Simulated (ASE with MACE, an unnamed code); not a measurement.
# Which site? B in place of Si in Σ3 (111)[1-10] symmetric tilt boundary in Si (48 atoms)

Aim: make B in place of Si at several sites of Σ3 (111)[1-10] symmetric tilt boundary in Si (48 atoms), relax each, and compare their energies.

Calculated with the unnamed code; Kohn-Sham DFT, PBE, PAW (set soft_2), plane waves.

### Step 1. The structure

The cell holds 48 atoms: 48 Si. Cell: a = 7.734 Å, b = 7.734 Å, c = 18.969 Å, α = 90.0°, β = 90.0°, γ = 120.0°. It derives from Si. Two grains of Si, one the mirror image of the other in the boundary plane, two boundaries a cell; of 6 trial joints (lateral shifts, openings, close atoms taken out) the lowest after a short relaxation with the MACE-MP-0b2 potential was kept (shift [0.333, 0.667] of the surface cell, opening 1.19 Å, one of each pair under 1.66 Å removed), then its atoms and the cell's length along the normal were relaxed with that potential. Lattice constants are starting values near those of PBE. Regions: lower grain, 24 atoms (24 Si); upper grain, 24 atoms (24 Si).

What the set-up can't give: Sampling is at Γ alone, for a cell whose shortest periodic width is 7 Å.

### Step 2. Single point at the start

The forces at the start show how far the geometry lies from a minimum of this functional.

Input file input.yaml:

```yaml
crystal:
  lattice:
    - [7.73433, 0.0, 0.0]
    - [-3.86717, 6.69813, 0.0]
    - [0.0, 0.0, 18.9694]
  atoms:
    - { symbol: Si, position: [0.16667, 0.33333, 0.99103] }
    - { symbol: Si, position: [0.16667, 0.33333, 0.11589] }
    - { symbol: Si, position: [0.33333, 0.16667, 0.15752] }
    - { symbol: Si, position: [0.33333, 0.16667, 0.28225] }
    - { symbol: Si, position: [0.0, 0.0, 0.32429] }
    - { symbol: Si, position: [0.0, 0.0, 0.44918] }
    - { symbol: Si, position: [0.33333, 0.66667, 0.94914] }
    - { symbol: Si, position: [0.33333, 0.66667, 0.82418] }
    - { symbol: Si, position: [0.5, 0.5, 0.78208] }
    - { symbol: Si, position: [0.5, 0.5, 0.65735] }
    - { symbol: Si, position: [0.16667, 0.33333, 0.61578] }
    - { symbol: Si, position: [0.16667, 0.33333, 0.49099] }
    - { symbol: Si, position: [0.16667, 0.83333, 0.99103] }
    - { symbol: Si, position: [0.16667, 0.83333, 0.11589] }
    - { symbol: Si, position: [0.33333, 0.66667, 0.15752] }
    - { symbol: Si, position: [0.33333, 0.66667, 0.28225] }
    - { symbol: Si, position: [0.0, 0.5, 0.32429] }
    - { symbol: Si, position: [0.0, 0.5, 0.44918] }
    - { symbol: Si, position: [0.33333, 0.16667, 0.94914] }
    - { symbol: Si, position: [0.33333, 0.16667, 0.82418] }
    - { symbol: Si, position: [0.5, 0.0, 0.78208] }
    - { symbol: Si, position: [0.5, 0.0, 0.65735] }
    - { symbol: Si, position: [0.16667, 0.83333, 0.61578] }
    - { symbol: Si, position: [0.16667, 0.83333, 0.49099] }
    - { symbol: Si, position: [0.66667, 0.33333, 0.99103] }
    - { symbol: Si, position: [0.66667, 0.33333, 0.11589] }
    - { symbol: Si, position: [0.83333, 0.16667, 0.15752] }
    - { symbol: Si, position: [0.83333, 0.16667, 0.28225] }
    - { symbol: Si, position: [0.5, 0.0, 0.32429] }
    - { symbol: Si, position: [0.5, 0.0, 0.44918] }
    - { symbol: Si, position: [0.83333, 0.66667, 0.94914] }
    - { symbol: Si, position: [0.83333, 0.66667, 0.82418] }
    - { symbol: Si, position: [0.0, 0.5, 0.78208] }
    - { symbol: Si, position: [0.0, 0.5, 0.65735] }
    - { symbol: Si, position: [0.66667, 0.33333, 0.61578] }
    - { symbol: Si, position: [0.66667, 0.33333, 0.49099] }
    - { symbol: Si, position: [0.66667, 0.83333, 0.99103] }
    - { symbol: Si, position: [0.66667, 0.83333, 0.11589] }
    - { symbol: Si, position: [0.83333, 0.66667, 0.15752] }
    - { symbol: Si, position: [0.83333, 0.66667, 0.28225] }
    - { symbol: Si, position: [0.5, 0.5, 0.32429] }
    - { symbol: Si, position: [0.5, 0.5, 0.44918] }
    - { symbol: Si, position: [0.83333, 0.16667, 0.94914] }
    - { symbol: Si, position: [0.83333, 0.16667, 0.82418] }
    - { symbol: Si, position: [0.0, 0.0, 0.78208] }
    - { symbol: Si, position: [0.0, 0.0, 0.65735] }
    - { symbol: Si, position: [0.66667, 0.83333, 0.61578] }
    - { symbol: Si, position: [0.66667, 0.83333, 0.49099] }
kpoints:
  mp_grid: { grid: [1, 1, 1] }
hamiltonian:
  xc: pbe
scf:
  occupations: { method: fermi_dirac, width: 0.025 }
output:
  forces: true
```

On the command line:

```console
> dft run input.yaml --threads 4 --pin off --max-ram 8192MiB --backend cpu --events-out ev --progress --plain --runs-dir out
```

Numbers of over 12 decimals in the logs are rounded to 6 here.

The program printed:

```text
Warning: the atoms were moved onto the symmetric positions of the space group found under crystal.symmetry.tolerance 1.0e-5 (fractional; no operation is sought that the atoms, as they stand in a round, miss by more than twice it, and no atom is moved by as much as it), and the run uses the moved positions. [...]
Engine: dft, aarch64-unknown-linux-gnu
Pseudopotentials: kind: paw
Pseudopotential: Si, paw, valence charge 4, recommended cutoff 420 eV (normal), Si.paw
[... 5 lines on functional and potentials left out ...]
Crystal: 48 atoms, lattice volume = 982.720 Å³
Basis set: ecut = 420 eV, 19209 PW (Γ), exchange–correlation on 108×108×256 points (8 copies of the dense FFT grid, shifted against one another)
Bands: 144, of which v1, the nominal top of the filled ones, is band 96 counted from 1 (95 counted from 0)
Symmetry: 24 space group operations
Space group: P3m1 (ITA 156), of the structure as read, at distance tolerance 9.9e-5 Å
k-points: 1
[... 3 lines on functional and potentials left out ...]
Initial density: superposition of atomic densities (neutral atoms: chi_scale 0, normalization atom), corrected by the library's trained network
Initial wavefunctions: pseudopotential atomic-orbital guess
Functional: x = pbe(κ = 0.804, μ = 0.219515), c = pbe(β = 0.066725)
SCF iter   1: F=—  HF=-30489.765145 eV  |F-HF|=—  |Δ(HF+E_count)|=         —  Δρ=1.11e-2  dr2=1.20e0  ethr=1.77e-3  ⟨swp⟩=6.0  Hψ=621  notcnv=0  defer=13
preconditioner: auto → Resta (q_TF=auto, 2.078 Å⁻¹)  ε∞=6.5  [insulator: Δε(μ)=0.599 eV  Ē_g=6.969 eV  σ=0.025 eV  W_gap=1.00  n_scr=150 (ndim 8)  ℏωp=16.4 eV  f_vac=0.000  D(μ)=0.00/eV (n_scr^D=0)  ε∞_Penn≈6.5]
SCF iter   2: F=—  HF=-30489.607015 eV  |F-HF|=—  |Δ(HF+E_count)|=   1.58e-1  Δρ=6.69e-3  dr2=4.61e-1  ethr=6.23e-4  ⟨swp⟩=1.0  Hψ=166  notcnv=0  defer=20
SCF iter   3: F=—  HF=-30489.552678 eV  |F-HF|=—  |Δ(HF+E_count)|=   5.43e-2  Δρ=7.11e-4  dr2=4.85e-3  ethr=2.40e-4  ⟨swp⟩=3.0  Hψ=219  notcnv=0  defer=24
SCF iter   4: F=—  HF=-30489.560396 eV  |F-HF|=—  |Δ(HF+E_count)|=   7.72e-3  Δρ=1.75e-4  dr2=6.81e-4  ethr=2.53e-6  ⟨swp⟩=2.0  Hψ=215  notcnv=0  defer=3
automatic band count: iteration 4 solves 113 bands in place of 144: the levels show a gap, and the empty bands left out lie too high to hold charge; the band table lists the bands solved (type scf.n_extra_bands for more)
SCF iter   5: F=—  HF=-30489.561129 eV  |F-HF|=—  |Δ(HF+E_count)|=   7.34e-4  Δρ=4.48e-5  dr2=3.56e-5  ethr=3.55e-7  ⟨swp⟩=2.0  Hψ=204  notcnv=0  defer=3
SCF iter   6: F=—  HF=-30489.561619 eV  |F-HF|=—  |Δ(HF+E_count)|=   4.90e-4  Δρ=1.24e-5  dr2=4.16e-6  ethr=1.86e-8  ⟨swp⟩=2.0  Hψ=206  notcnv=0  defer=3
SCF iter   7: F=—  HF=-30489.561622 eV  |F-HF|=—  |Δ(HF+E_count)|=   3.01e-6  Δρ=4.45e-6  dr2=1.19e-6  ethr=2.17e-9  ⟨swp⟩=2.0  Hψ=206  notcnv=0  defer=3
SCF iter   8: F=-30489.561622 eV  HF=-30489.561622 eV  |F-HF|=4.52e-8  |Δ(HF+E_count)|=   2.05e-7  Δρ=1.49e-6  dr2=4.52e-8  ethr=5.21e-11  ⟨swp⟩=4.0  Hψ=474  notcnv=0
SCF 1 converged in 8 iterations: F = -30489.561622 eV  dr2 = 4.52e-8
  greatest PAW one-centre occupation: 0.603 electrons in one spin orbital (limit 2), on the Si atom at site 46 (counted from 0), in its partial waves of l = 0
SCF converged after 8 iterations
Free energy (F): -30489.561622 eV
Harris-Foulkes:  -30489.561622 eV  (|F-HF|=4.52e-8)
Internal energy: -30489.561572 eV  (E = F + TS)
E sigma→0 (E₀):  -30489.561597 eV
Entropy (-TS):   -0.000051 eV (-0.001 meV/atom)
Fermi energy:    6.478748 eV
--- Per-component energies (eV) ---
  E_band       = 242.832423
  E_kinetic    = 1984.961326
  E_local      = -1389.827119  (includes V_loc(G=0)·N_el)
  E_nonlocal   = 1232.897691
  E_hartree    = 391.546109
  E_xc         = -2645.249919
  E_vxc        = -2240.357880  (∫ρ·V_xc dr)
  E_paw        = -24622.505010  (= ΣΔE_a)
  E_vpaw       = -127.934982  (= ΣTr[D̂ρ^β])
  E_aug_tail   = 0.000282  (compensation charges beyond the density's cutoff)
  E_ewald      = -5441.384932
  E_smearing   = -0.000051  (= −TS)
  E_closure    = -0.000000  (closes the sum)
  Σ components = -30489.561622   (vs F -30489.561622, Δ=0.00e0)
--- Forces (eV/Å), atoms counted from 1 ---
  atom   1  Si     0.00000000    -0.00000000    -0.25962872
  atom   2  Si     0.00000000    -0.00000000     0.22093901
  atom   3  Si    -0.00000000     0.00000000     0.01409958
  atom   4  Si     0.00000000    -0.00000000     0.06746285
  atom   5  Si    -0.00000000     0.00000000    -0.04404089
  atom   6  Si    -0.00000000     0.00000000    -0.01388508
  atom   7  Si    -0.00000000     0.00000000    -0.01069738
  atom   8  Si     0.00000000    -0.00000000    -0.04205605
  atom   9  Si    -0.00000000     0.00000000     0.07740251
  atom  10  Si    -0.00000000     0.00000000     0.02433250
  atom  11  Si     0.00000000    -0.00000000     0.22414070
  atom  12  Si    -0.00000000     0.00000000    -0.25806882
  atom  13  Si     0.00000000    -0.00000000    -0.25962872
  atom  14  Si    -0.00000000    -0.00000000     0.22093901
[...]
atom  47  Si     0.00000000    -0.00000000     0.22414070
  atom  48  Si    -0.00000000     0.00000000    -0.25806882
  max |Σ_I F_I| component: 7.83e-7 eV/Å
```

Run time: 3.9 s. Hardware: 4 threads of Arm Neoverse V2, shared host; peak memory 0.79 GiB.

In the SCF lines HF is the Harris–Foulkes energy and dr2 the Hartree energy of the density residual, in eV; the loop may stop once dr2 is under the threshold and the program's other checks hold. Hψ counts applications of the Hamiltonian.

The program notes that positions were snapped to a detected symmetry.

The r.m.s. force at the start is 0.083 eV/Å.

### Step 3. Relaxation

With the cell held, the atoms are moved downhill towards a nearby minimum.

Input file input.yaml:

```yaml
crystal:
  lattice:
    - [7.73433, 0.0, 0.0]
    - [-3.86717, 6.69813, 0.0]
    - [0.0, 0.0, 18.9694]
  atoms:
    [... the 48 atom lines of step 2 ...]
kpoints:
  mp_grid: { grid: [1, 1, 1] }
hamiltonian:
  xc: pbe
scf:
  occupations: { method: fermi_dirac, width: 0.025 }
output:
  forces: true
relax:
  f_tol: 0.05
  max_steps: 150
```

The program printed:

```text
[...]
Crystal: 48 atoms, lattice volume = 982.720 Å³
Basis set: ecut = 420 eV, 19209 PW (Γ), exchange–correlation on 108×108×256 points (8 copies of the dense FFT grid, shifted against one another)
Bands: 144, of which v1, the nominal top of the filled ones, is band 96 counted from 1 (95 counted from 0)
Symmetry: 24 space group operations
[...]
k-points: 1
[...]
SCF iter   1: F=—  HF=-30489.765145 eV  |F-HF|=—  |Δ(HF+E_count)|=         —  Δρ=1.11e-2  dr2=1.20e0  ethr=1.77e-3  ⟨swp⟩=6.0  Hψ=621  notcnv=0  defer=13
[...]
SCF iter   6: F=-30489.561618 eV  HF=-30489.561619 eV  |F-HF|=5.77e-7  |Δ(HF+E_count)|=   3.51e-5  Δρ=1.35e-5  dr2=6.20e-6  ethr=2.55e-8  ⟨swp⟩=4.0  Hψ=343  notcnv=0
SCF 1 converged in 6 iterations: F = -30489.561618 eV  dr2 = 6.20e-6
[...]
relax step   1: F+E_penalty+E_count = -30489.56161803 eV  Δ(F+E_penalty+E_count) = +0.000e0 eV  max|allowed force component| = 2.599e-1 eV/Å  Δτ_max = 0.0000 Å  (6 SCF iters, dr2 threshold 6.25e-5 eV, accepted)
[...]
relax step   2: F+E_penalty+E_count = -30489.59247511 eV  Δ(F+E_penalty+E_count) = -3.086e-2 eV  max|allowed force component| = 8.356e-2 eV/Å  Δτ_max = 0.0141 Å  (5 SCF iters, dr2 threshold 4.22e-6 eV, accepted)
[...]
relax step   3: F+E_penalty+E_count = -30489.59528763 eV  Δ(F+E_penalty+E_count) = -2.813e-3 eV  max|allowed force component| = 5.235e-3 eV/Å  Δτ_max = 0.0043 Å  (6 SCF iters, accepted)
SCF converged after 6 iterations
Free energy (F): -30489.595288 eV
[...]
Internal energy: -30489.595250 eV  (E = F + TS)
E sigma→0 (E₀):  -30489.595269 eV
Entropy (-TS):   -0.000037 eV (-0.001 meV/atom)
Fermi energy:    6.466219 eV
[...]
--- Forces (eV/Å), atoms counted from 1 ---
  atom   1  Si    -0.00000000    -0.00000000    -0.00477973
  atom   2  Si     0.00000000    -0.00000000     0.00521268
  atom   3  Si    -0.00000000     0.00000000     0.00158658
  atom   4  Si     0.00000000    -0.00000000     0.00028968
  atom   5  Si    -0.00000000     0.00000000    -0.00002705
  atom   6  Si     0.00000000    -0.00000000    -0.00130889
  atom   7  Si    -0.00000000     0.00000000    -0.00191667
  atom   8  Si    -0.00000000    -0.00000000     0.00009131
  atom   9  Si    -0.00000000     0.00000000    -0.00007514
  atom  10  Si    -0.00000000    -0.00000000     0.00095022
  atom  11  Si     0.00000000    -0.00000000     0.00521386
  atom  12  Si     0.00000000    -0.00000000    -0.00523505
  atom  13  Si    -0.00000000    -0.00000000    -0.00477973
  atom  14  Si     0.00000000    -0.00000000     0.00521268
[...]
atom  47  Si     0.00000000    -0.00000000     0.00521386
  atom  48  Si     0.00000000    -0.00000000    -0.00523505
  max |Σ_I F_I| component: 7.19e-6 eV/Å
--- Relaxed structure (3 steps of the walk, 3 accepted, 0 SCFs on fresh bases) ---
  F+E_penalty+E_count = -30489.59528763 eV   max|allowed force component| = 5.235e-3 eV/Å
  atoms:
    - { symbol: Si, position: [0.166667, 0.333333, 0.990100] }
    - { symbol: Si, position: [0.166667, 0.333333, 0.116509] }
    - { symbol: Si, position: [0.333333, 0.166667, 0.157940] }
    - { symbol: Si, position: [0.333333, 0.166667, 0.282574] }
[...]
- { symbol: Si, position: [0.666667, 0.833333, 0.490102] }
```

Wall time 5.5 s (4 threads); peak memory 0.8 GiB.

The relaxation converged after 3 steps, 0.0337 eV below its start, with a largest force component of 0.0052 eV/Å.

[end of part 1 of 3]

[Logs are printed without paths, hosts, clocks, repeated set-up lines and the standing remarks that a program may print on its own settings, such as how far it seeks lower states.]

[Hosts, paths, dates, database ids (printed as entryN), source tags and the programs' standing remarks are cut or masked in the printed files.]
